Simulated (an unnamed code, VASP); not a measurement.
Two plane-wave programs on CdS2

```
Cd S
1.0
     3.47067   -2.20092    0.00000
     3.47067    2.20092    0.00000
    -0.63651    0.00000    9.26614
Cd S
2 4
Direct
  0.92539 0.07461 0.25000
  0.07461 0.92539 0.75000
  0.14188 0.44453 0.10035
  0.55547 0.85812 0.39965
  0.85812 0.55547 0.89965
  0.44453 0.14188 0.60035
```

Alike in both runs: task relaxation of cell and atoms; functional PBE; k mesh 6 × 6 × 2; occupations gaussian, width 0.1 eV; no spin polarisation.

```csv
,VASP,unnamed code
version,VASP 6.6.1,unnamed code
potentials or method,"VASP PAW PBE potentials, release 64 (Cd, S)","scalar-relativistic, plane waves, PAW"
plane-wave cutoff (eV),600,420
valence electrons in the cell,48,64
```

```tsv
	VASP	unnamed code	unnamed code less VASP
gap on the k mesh at the Fermi level, each at its own relaxed structure (eV)	0.62	0.59	-0.029
relaxed volume (Å³/atom)	23.64	23.59	-0.045
relaxed cell length with the largest relative difference (Å)	4.116	4.110	-0.0064
```

The two sets of potentials don't hold the same shells in valence.

A k mesh can miss the band edges. PBE gaps usually lie below the measured ones, often by a third to a half.
